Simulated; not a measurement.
Computed with DFT PBE, scalar-relativistic, plane waves, PAW. Settings: cutoff 420 eV, Γ-centred meshes spaced at most about 0.3 Å⁻¹, and about 0.25 Å⁻¹ or finer for metals (2π included), Gaussian smearing. No spin polarisation.

Temperature and zero-point effects are left out.

Two relaxed structures of BeSe5:

A.

Space group P-62m (No. 189). a = 6.430 Å, b = 6.430 Å, c = 3.418 Å, α = 90.00°, β = 90.00°, γ = 120.00°
```csv
atom,site,symmetry,x,y,z
Be,1b,-62m,0.0000,0.0000,0.5000
Se,2d,-6..,0.3333,0.6667,0.5000
Se,3f,m2m,0.0000,0.7374,0.0000
```

B.

Space group R-3m:H (No. 166). a = 6.929 Å, b = 6.929 Å, c = 9.171 Å, α = 90.00°, β = 90.00°, γ = 120.00°
```json
{"atom": "Be", "site": "3b", "symmetry": "-3m", "x": "0.3333", "y": "0.6667", "z": "0.1667"}
{"atom": "Se", "site": "9e", "symmetry": ".2/m", "x": "0.1667", "y": "0.3333", "z": "0.3333"}
{"atom": "Se", "site": "6c", "symmetry": "3m", "x": "0.3333", "y": "0.6667", "z": "0.8185"}
```

Problem. Which is lower in energy, and by how much?

Solution. B is lower, by 130 meV/atom. A has space group P-62m (No. 189), 20.4 Å³/atom and no gap on its mesh; B has space group R-3m (No. 166), 21.2 Å³/atom and no gap. B holds Se–Se nets (shortest 2.60 Å); in A the shortest Se–Se distance is 2.93 Å, near bonding range too. The lower one is the more open, so pressure narrows the difference. Even the lower one lies +0.18 eV/atom against the reference forms of the elements (uncorrected), so neither is stable at this level. In A, Be has 6 Se at 2.40 Å, 2 Be at 3.42 Å and 6 Se at 3.71 Å; Se on a site of symmetry -6 is surrounded by 6 Se at 2.95 Å, 2 Se at 3.42 Å, 3 Se at 3.71 Å and 3 Be at 3.71 Å; around Se on a site of symmetry m2m lie 2 Be at 2.40 Å and 6 Se at 2.93–2.95 Å. In B, around Be lie 6 Se at 2.52 Å and 2 Se at 3.19 Å; Se on a site of symmetry 2/m has 2 Be at 2.52 Å and 2 Se at 2.60 Å; around Se on a site of symmetry 3m lie 3 Se at 2.60 Å, 1 Se at 2.79 Å and 1 Be at 3.19 Å. Both come from invented guesses.

Cells relaxed within their symmetry can be saddle points.
